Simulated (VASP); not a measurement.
Runs of VASP 6.6.1 on Cu5C2. The cell holds a slab with vacuum, 7 atoms: a = 2.556 Å, b = 2.556 Å, c = 24.598 Å, α = 90.00°, β = 90.00°, γ = 120.00°. The cell was built by a generator and needn't be a form met in nature.

```tsv
level	potentials or basis	gap on the mesh (eV)	largest force (eV/Å)
LDA	VASP PAW LDA potentials, release 64 (Cu, C)	none	(a)
PBE	VASP PAW PBE potentials, release 64 (Cu, C)	none	0.08
PBE+D3(BJ)	VASP PAW PBE potentials, release 64 (Cu, C)	none	0.16
PBE+D4	VASP PAW PBE potentials, release 64 (Cu, C)	none	0.16
PBE+TS	VASP PAW PBE potentials, release 64 (Cu, C)	none	0.20
```

Alike in all rows: task single point; no spin polarisation; cell as given; k mesh 12 × 12 × 1; cutoff (eV) 520; smearing fermi-dirac 0.05 eV.

Task: Fill in the values left out.

Result: (a) 0.49.

Caveats: atom-pairwise D2, TS and ULG terms overbind metals (some runs).

A k mesh can miss the band edges.

A gap of «none» marks a metal or a gap under the smearing width.

Not every run made on this cell is shown here.

Cost: 5 timed runs behind this (inputs of 7 atoms) took 4.1 to 4.9 min of wall time each (median 4.3 min), on one MPI rank of Intel Xeon Platinum 8259CL (Skylake/Cascade Lake). The hosts were shared, so the times are rough.
